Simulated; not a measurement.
A run on YOF, PbFCl type left the output below. The starting cell comes from a relaxation with PBE.

Structure:
```
CELL_PARAMETERS angstrom
3.92972 0.00000 0.00000
0.00000 3.92972 0.00000
0.00000 0.00000 5.50121
ATOMIC_POSITIONS crystal
O 0.50000 0.50000 0.00000
O 0.00000 0.00000 0.00000
Y 0.50000 0.00000 0.80668
Y 0.00000 0.50000 0.19332
F 0.50000 0.00000 0.40776
F 0.00000 0.50000 0.59224
```

Abridged output:
```
Pseudopotential: O, paw, valence charge 6, recommended cutoff 500 eV
Pseudopotential: Y, paw, valence charge 11, recommended cutoff 500 eV
Pseudopotential: F, paw, valence charge 7, recommended cutoff 500 eV
Crystal: 6 atoms, lattice volume = 84.954 Å³
Basis set: ecut = 500 eV, 2165 PW (Γ)
Bands: 30, of which v1, the nominal top of the filled ones, is band 24 counted from 1 (23 counted from 0)
Symmetry: 16 space group operations
Space group: P4/nmm (ITA 129)
k-points: 30 of 144
preconditioner: auto → Resta (q_TF=auto, 2.481 Å⁻¹)  ε∞=3.2  [insulator: Δε(μ)=5.674 eV  σ=0.020 eV  ℏωp=26.7 eV]
relax step 1: F+E_penalty+E_count = -10489.71816025 eV  max|allowed force component| = 5.003e-2 eV/Å  Δτ_max = 0.0000 Å  P = -2.631 GPa  Ω = 84.954 Å³
relax step 2: F+E_penalty+E_count = -10489.63067523 eV  max|allowed force component| = 1.005e0 eV/Å  Δτ_max = 0.1376 Å  P = +1.815 GPa  Ω = 79.308 Å³  (rejected)
relax step 3: F+E_penalty+E_count = -10489.71379505 eV  max|allowed force component| = 7.375e-1 eV/Å  Δτ_max = 0.0109 Å  P = +3.180 GPa  Ω = 81.329 Å³  (rejected)
relax step 4: F+E_penalty+E_count = -10489.74121587 eV  max|allowed force component| = 6.482e-2 eV/Å  Δτ_max = 0.0204 Å  P = -0.585 GPa  Ω = 83.087 Å³
relax step 5: F+E_penalty+E_count = -10489.74337356 eV  max|allowed force component| = 1.015e-1 eV/Å  Δτ_max = 0.0104 Å  P = -0.696 GPa  Ω = 82.899 Å³
relax step 6: F+E_penalty+E_count = -10489.74654801 eV  max|allowed force component| = 1.640e-2 eV/Å  Δτ_max = 0.0094 Å  P = +0.059 GPa  Ω = 82.080 Å³
relax step 7: F+E_penalty+E_count = -10489.74658553 eV  max|allowed force component| = 1.886e-3 eV/Å  Δτ_max = 0.0017 Å  P = +0.004 GPa  Ω = 82.116 Å³
relax step 8: F+E_penalty+E_count = -10489.74447569 eV  max|allowed force component| = 1.795e-3 eV/Å  Δτ_max = 0.0000 Å  P = +0.023 GPa  Ω = 82.116 Å³  (SCF on a basis re-selected at this cell)
relax step 9: F+E_penalty+E_count = -10489.74447071 eV  max|allowed force component| = 1.305e-4 eV/Å  Δτ_max = 0.0005 Å  P = +0.001 GPa  Ω = 82.130 Å³
relax step 10: F+E_penalty+E_count = -10489.74447756 eV  max|allowed force component| = 1.014e-4 eV/Å  Δτ_max = 0.0000 Å  P = +0.001 GPa  Ω = 82.130 Å³  (SCF on a basis re-selected at this cell)
Free energy (F): -10489.744478 eV
Fermi energy:    10.017397 eV
--- Per-component energies (eV) ---
  E_band       = -270.031262
  E_kinetic    = 1385.230320
  E_local      = -2837.179497
  E_nonlocal   = 339.016406
  E_hartree    = 997.985972
  E_xc         = -647.524406
  E_vxc        = -896.906487
  E_paw        = -6409.258986
  E_vpaw       = -311.751672
  E_vtau       = 55.583399
  E_ewald      = -3317.583875
  E_core_change = -0.434572
--- Stress (GPa, compression-positive) ---
       -0.000262       0.000000       0.000000
        0.000000      -0.000262       0.000000
        0.000000       0.000000       0.002727
  P = ⅓ Tr σ = 0.0007 GPa (0.007 kbar)
--- Relaxed structure (8 steps of the walk, 6 accepted, 2 SCFs on fresh bases) ---
  F+E_penalty+E_count = -10489.74447756 eV   max|allowed force component| = 1.014e-4 eV/Å
  cell:  # Å, volume = 82.1302 Å³
    - [3.865975, 0.000000, 0.000000]
    - [0.000000, 3.865975, 0.000000]
    - [0.000000, 0.000000, 5.495216]
  atoms:
    - { symbol: O, position: [0.500000, 0.500000, 0.000000] }
    - { symbol: O, position: [0.000000, 0.000000, 0.000000] }
    - { symbol: Y, position: [0.500000, 0.000000, 0.802923] }
    - { symbol: Y, position: [0.000000, 0.500000, 0.197077] }
    - { symbol: F, position: [0.500000, 0.000000, 0.401175] }
    - { symbol: F, position: [0.000000, 0.500000, 0.598825] }
```

**Question.** Write the input file that gave this output.

**Answer.**
```yaml
crystal:
  # lattice and atoms as above
kpoints:
  mp_grid: { grid: [6, 6, 4] }
hamiltonian:
  xc: r2scan
scf:
  occupations: { method: fermi_dirac, width: 0.02 }
relax:
  f_tol: 0.005
  cell: {}
```
The term E_vtau belongs to a meta-GGA, which reads the kinetic-energy density. The relax steps with a changing cell volume need the relax block with cell. The lines shown narrow the functional down without fixing it; this is the one that was run. Keys that aren't typed take their defaults; thresholds and the kind of smearing can't be read off these lines.

Run as `dft run input.yaml --threads 2 --pin off --max-ram 20275MiB --backend cpu --events-out ev --progress --plain --runs-dir out`. It took 32 s on 2 threads of AMD EPYC 7R13 Processor (Zen 3) (shared host), load about 3.9 per core; peak host memory 0.81 GiB.

These are computed values for a spin-unpolarised cell that may be hypothetical; none is a measurement.
